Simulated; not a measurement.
# Two states of VPt$_{3}$

```
V Pt
1.0
     3.80364    0.00000    0.00000
     0.29115    5.53104    0.00000
     0.00000    0.00000   18.38575
V Pt
1 3
Direct
  0.94250 0.64684 0.52128
  0.05185 0.11738 0.53769
  0.48642 0.86603 0.46824
  0.51193 0.38045 0.46231
```

Single point with PBE, dipole correction along c with an applied field of -0.197 V/Å. Cutoff 420 eV, PAW datasets, 5×3×1 (shifted by 0.5, 0, 0 steps) k mesh, methfessel-paxton filling (width 0.0231 eV).

State A: V1 up (collinear spin). State B: no moments (collinear spin).

Compare the two self-consistent states.

State A is lower by 25.4 meV an atom at zero smearing.

```csv
state,free energy (meV/atom),largest moment in a small sphere (μB),net moment (μB/cell),gap on mesh (eV),pressure (GPa),largest force (eV/Å)
A,0.0,1.03,0.88,metal,-1.3,1.96
B,25.3,0.00,0.00,metal,-1.7,1.96
```

Origin: a slab in vacuum, so it need not be a known compound. Caveats: the exchange-correlation potential is rough where the density is thin; the k mesh is coarse if the cell is a metal; atoms or cell far from equilibrium; stress is the mean over slab and vacuum; the input typed no starting moments.

Time and hardware: of two timed runs behind this (inputs of 4 atoms), the shorter took 94 s of wall time and the longer 1.9 min, on one thread (processor not recorded). The program was a development build.
